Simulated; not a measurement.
## Energy ranking of SrPd5 structures

Method: DFT PBE, scalar-relativistic, plane waves, PAW. Settings: cutoff 420 eV, Γ-centred meshes spaced at most about 0.3 Å⁻¹, and about 0.25 Å⁻¹ or finer for metals (2π included), Gaussian smearing. No spin polarisation.

The zero of energy is the elements' standard structures at the same level; no fitted shifts are applied.

These are static total energies at zero pressure. Only the structures computed here compete, so a lower one can exist.

Invented guesses and database cells were relaxed alike, and ends that match in structure were merged. ΔE counts from the first row. Coordination counts all near atoms (those within 1.25 times the shortest distance at each site; a plus sign parts nearer from farther groups; a slash parts the counts of unlike sites). The ends were matched against large subsets of the Crystallography Open Database and the Materials Project, so a missing match doesn't prove that a structure is unreported.

| # | reached from | type and space group | atoms | Å³/atom | coordination | ΔE (meV/atom) | gap on mesh (eV) | in databases |
| --- | --- | --- | --- | --- | --- | --- | --- | --- |
| 1 | a cell as deposited in COD | CaCu5, P6/mmm (No. 191) | 6 | 19.1 | Sr 6+12, Pd 8/6+6 | 0 | 0.00 | COD |
| 2 | Be5Fe type (F-43m) | F-43m (No. 216) | 6 | 18.5 | Sr 16, Pd 6+6/16 | 106 | 0.00 | no match |
| 3 | random cell | R-3m (No. 166) | 6 | 20.9 | Sr 12, Pd 1+6/4+6 | 327 | 0.00 | no match |

The lowest: Space group P6/mmm (No. 191), hexagonal, a = 5.460 Å, c = 4.434 Å. Around Sr lie 6 Pd at 3.15 Å and 12 Pd at 3.52 Å; around Pd on a site of symmetry -6m2 lie 6 Pd at 2.72 Å, 3 Sr at 3.15 Å and 3 Pd at 3.15 Å; around Pd on a site of symmetry mmm lie 8 Pd at 2.72–2.73 Å and 4 Sr at 3.52 Å. Its energy over the elements is −0.37 eV/atom. It is a structure that the Crystallography Open Database (COD) lists.

```cif
data_structure
_symmetry_space_group_name_H-M 'P6/mmm'
_symmetry_Int_Tables_number 191
_cell_length_a 5.4597
_cell_length_b 5.4597
_cell_length_c 4.4339
_cell_angle_alpha 90.000
_cell_angle_beta 90.000
_cell_angle_gamma 120.000
_cell_volume 114.46
loop_
_atom_site_label
_atom_site_type_symbol
_atom_site_symmetry_multiplicity
_atom_site_Wyckoff_symbol
_atom_site_fract_x
_atom_site_fract_y
_atom_site_fract_z
_atom_site_occupancy
Sr1 Sr 1 a 0.00000 0.00000 0.00000 1
Pd1 Pd 2 c 0.66667 0.33333 0.00000 1
Pd2 Pd 3 g 0.50000 0.00000 0.50000 1
```

The second: Space group F-43m (No. 216), cubic, a = 7.628 Å. Sr has 16 Pd at 3.16–3.30 Å; Pd on a site of symmetry 3m has 6 Pd at 2.68–2.71 Å, 3 Pd at 3.16 Å and 3 Sr at 3.16 Å; Pd on a site of symmetry -43m has 12 Pd at 3.16 Å and 4 Sr at 3.30 Å. Counting all near atoms, the first has Sr 6+12, Pd 8/6+6 and the second has Sr 16, Pd 6+6/16. Cells relaxed within their symmetry can be saddle points. Some structure types and database cells were kept out of the candidates from the start, so a known form may be missing.
